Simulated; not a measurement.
Here is an unrelaxed guess for BeTeS₃.

```
Be Te S
1.0
     4.39162    0.00000    0.00000
     0.00000    4.39162    0.00000
     0.00000    0.00000    4.74110
Be Te S
1 1 3
Direct
  0.50000 0.50000 0.62281
  0.00000 0.00000 0.05096
  0.50000 0.00000 0.69608
  0.50000 0.50000 0.16257
  0.00000 0.50000 0.69608
```

The calculation used DFT PBE, scalar-relativistic, plane waves, PAW. Cutoff 420 eV; k points 4×4×4 on the computed 5-atom cell (Γ-centred); Gaussian smearing, width 0.10 eV; no spin polarisation.

Energies over the elements count from the elements' standard structures at the same level, with no fitted energy shifts.

Question: Estimate its pressure, forces and energy as it stands.

Answer: The pressure is -0.9 GPa (the mean over three directions, positive in compression), the largest force is 1.31 eV/Å, and the energy is +0.11 eV/atom against the elements. The shortest distance is 2.18 Å.

Question: How much does it gain on relaxing, and where does it end?

Answer: Relaxing gains about 0.14 eV/atom (the start's value is from the coarse mesh, so the gain is rough) in 14 ionic steps and ends at −0.03 eV/atom on the finer mesh. The symmetry stays P4mm (No. 99). The volume per atom grows by 10.6 %, from 18.3 to 20.2 Å³. The shortest distance goes from 2.18 Å (Be–S) to 2.03 Å (Be–S). The ratio c/a of the conventional cell changes by a factor of 1.18. Conventional cell: a = 4.296 Å, c = 5.478 Å. Around Be lie 1 S at 2.03 Å and 4 S at 2.29 Å; Te has 4 S at 2.61 Å and 4 S at 3.26 Å; S on a site of symmetry 2mm is surrounded by 2 Be at 2.29 Å and 2 Te at 2.61 Å; 1 more site not described.

The last run used a 10×10×8 mesh (in the run's order of axes) for its 5-atom cell and Gaussian smearing of 0.10 eV. The k mesh leaves some 4 meV/atom of noise in the energy of each metallic cell. Weakly bound directions are ill-defined at this level, which has no dispersion term. Spin–orbit coupling, which can matter for Te, is left out. The reference forms of S and Te are held partly by dispersion forces, which this level lacks. The relaxation can't lower the symmetry of the start. Symmetry constrained the relaxation, so the result can be a saddle point. Another cell of BeTeS3 relaxed alike, in P-6m2, lies 90 meV/atom lower, so this cell isn't the stable form at this level.

Wall times with 5 atoms in the input, where recorded: PBE single point, 4.2 s; PBE cell relaxation (3 runs), 39 s to 3 min each. They ran on one thread of Arm Neoverse V1. Launch command: `dft run input.yaml --threads 1 --pin off --max-ram 2560MiB --backend cpu --events-out ev --progress --plain --runs-dir out`. This isn't a like-for-like benchmark. The hosts were shared, so the times are rough. The program was a development build.
